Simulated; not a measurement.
**A relaxed cell of SrTe₅ against its rivals**

Atoms and cell were relaxed at zero pressure (3.6 % in volume from the start). The relaxed cell:

```yaml
crystal:
  lattice:
    - [6.33439, 0.00000, 0.00000]
    - [-3.16720, 5.48575, 0.00000]
    - [0.00000, 0.00000, 5.82591]
  atoms:
    - { symbol: Te, position: [0.33333, 0.66667, 0.00000] }
    - { symbol: Te, position: [0.66667, 0.33333, 0.00000] }
    - { symbol: Sr, position: [0.00000, 0.00000, 0.00000] }
    - { symbol: Te, position: [0.50000, 0.00000, 0.50000] }
    - { symbol: Te, position: [0.50000, 0.50000, 0.50000] }
    - { symbol: Te, position: [0.00000, 0.50000, 0.50000] }
```

Space group P6/mmm (No. 191); conventional cell a = 6.334 Å, b = 6.334 Å, c = 5.826 Å, α = 90.00°, β = 90.00°, γ = 120.00°.

All energies were calculated with an electronic-structure code (PBE; 420 eV; 5×5×5 Γ-centred mesh; cold occupations of width 0.012 eV). Spin: none; no U, no spin-orbit coupling.

Task: What is its formation energy?

Result: -0.164 eV an atom at 0 K against the elements' lowest computed crystals and the free molecules of gases, with no empirical correction.

Task: Does it lie on the convex hull?

Result: Among the phases that we computed and relaxed alike, the lowest mixture with other formulas is 67 % Te + 33 % SrTe (shares of atoms). The cell lies 419 meV an atom above it, so it would gain by splitting into them.

The start was: a known structure type with other elements put in, at an estimated volume. An invented cell need not be a known compound.

Caveats: differences under 20 meV an atom lie within the error of meshes and cutoff; the relaxation keeps the start's symmetry, so a distorted cell may lie lower; no spin-orbit coupling, which can move compounds of heavy elements by tens of meV.

The run behind this (6 atoms in its input) took 1.7 min of wall time on 2 threads (processor not recorded). Launch command: `dft run input.yaml --threads 2 --pin off --max-ram 2560MiB --backend cpu --events-out ev --progress --plain --runs-dir out`. The program was a development build.
